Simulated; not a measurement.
**¹⁷⁷Hf nuclear quadrupole resonance in Hf₃N₄**

Cell: a Materials Project structure (computed, not necessarily an observed phase), ions relaxed with PBE at fixed cell.

Space group Fd-3m:1 (No. 227); a = 9.0170 Å.

| site | Wyckoff | site symmetry | x | y | z |
| --- | --- | --- | --- | --- | --- |
| Hf1 | 16d | .-3m | 0.3750 | 0.3750 | 0.6250 |
| Hf3 | 8a | -43m | 0.7500 | 0.7500 | 0.2500 |
| N | 32e | .3m | 0.6326 | 0.6326 | 0.8674 |

One atom of each set is listed; the run and its k-mesh use a cell of 14 atoms with edges of 6.38, 6.38, 6.38 Å.

Computed with an electronic-structure code: DFT, r2SCAN, plane waves and PAW (field gradients read without the response of the frozen cores, which leaves them typically 4 to 6 % off), scalar-relativistic, 500 eV cutoff, Γ-centred 6×6×6 k-points, Fermi–Dirac smearing 0.02 eV.

¹⁷⁷Hf: I = 7/2, Q = 3365 mb (year-2017 value). Static lattice, zero field.

Q: The simulated lines lie at 42.5, 85.0, 127.5 MHz. What are |C_Q|, η and |V_zz| at Hf?

A: For I = 7/2 and η = 0 the lines are |C_Q|/14 times 1, 2 and 3; η shifts the lowest up most. Sites with |C_Q| under 0.05 MHz are left out. Here |C_Q| = 595 MHz, η = 0.00 and |V_zz| = 7.31 × 10²¹ V/m². The calculation gives V_zz negative; the lines don't show the sign. The site has 6 N at 2.19 Å.

An axis of threefold or higher order runs through Hf1, so V_zz lies along it and η is zero.

Without spin–orbit coupling the gradients at and beside Hf can be off by some per cent, at some sites by more.

Run time: the run behind this (14 atoms in its input) took 38 s of wall time on one thread of Intel Xeon Platinum 8488C (Sapphire Rapids), with a peak memory of 1.1 GiB. The command was `dft run input.yaml --threads 1 --pin off --max-ram 3072MiB --backend cpu --events-out ev --progress --plain --runs-dir out`. The host was shared with other jobs. The program was a development build.
